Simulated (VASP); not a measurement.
# W: relaxation of the cell

W, Im-3m (no. 229), 1 atom in the cell. AM05; PAW potentials W_sv_GW (PBE set).

What the run is for: choice of potentials; Relaxation passes: 2.

## Input

INCAR.step1:
```
SYSTEM = W
  ALGO = Normal
  EDIFF = 1E-7
  EDIFFG = -0.005
  ENCUT = 500
  GGA = AM
  GGA_COMPAT = .False.
  IBRION = 2
  ISIF = 3
  ISMEAR = 1
  LASPH = .True.
  LCHARG = .False.
  LREAL = .False.
  LWAVE = .False.
  NELM = 120
  NELMIN = 4
  NSW = 60
  PREC = Accurate
  SIGMA = 0.1
```

INCAR.step3, as INCAR.step1 but for:
```
- EDIFFG = -0.005
- IBRION = 2
- ISIF = 3
- NELMIN = 4
- NSW = 60
+ ISIF = 2
```

KPOINTS:
```
k-points
0
Gamma
  15 15 15
```

POSCAR.step1:
```
W
1.0
   -1.5823450000      1.5823450000      1.5823450000
    1.5823450000     -1.5823450000      1.5823450000
    1.5823450000      1.5823450000     -1.5823450000
W
1
Direct
    0.0000000000      0.0000000000      0.0000000000
```

Commands (each step's output is kept before the next begins):
```
cat potpaw_PBE.64/W_sv_GW/POTCAR > POTCAR
cp INCAR.step1 INCAR
cp POSCAR.step1 POSCAR
mpirun -np 1 vasp_std > vasp.out
cp CONTCAR POSCAR
mpirun -np 1 vasp_std > vasp.out
cp CONTCAR POSCAR
cp INCAR.step3 INCAR
mpirun -np 1 vasp_std > vasp.out
```

## Result

- Volume (A^3): 15.520
- Pressure left (GPa): 0.00
- Ionic steps: 7
- SCF steps in all: 87

Ionic steps, the passes one after another, each with its plane waves set up anew:

| Step | Energy (eV) | Volume (A^3/atom) | Pressure (GPa) | SCF steps |
|---|---|---|---|---|
| 1 | -15.64632 | 15.8476 | -6.73 | 14 |
| 2 | -15.55085 | 14.3684 | 30.34 | 12 |
| 3 | -15.65327 | 15.5328 | -0.23 | 12 |
| 4 | -15.65328 | 15.5231 | -0.02 | 7 |
| 5 | -15.64962 | 15.5231 | -0.07 | 14 |
| 6 | -15.64961 | 15.5087 | 0.25 | 7 |
| 7 | -15.64962 | 15.5200 | -0.00 | 7 |

The volume after each pass is 15.5231, 15.5200 A^3/atom.

VASP 6.6.1 took 61 s on 1 core (Intel Xeon 6975P-C (Granite Rapids)), a shared host.
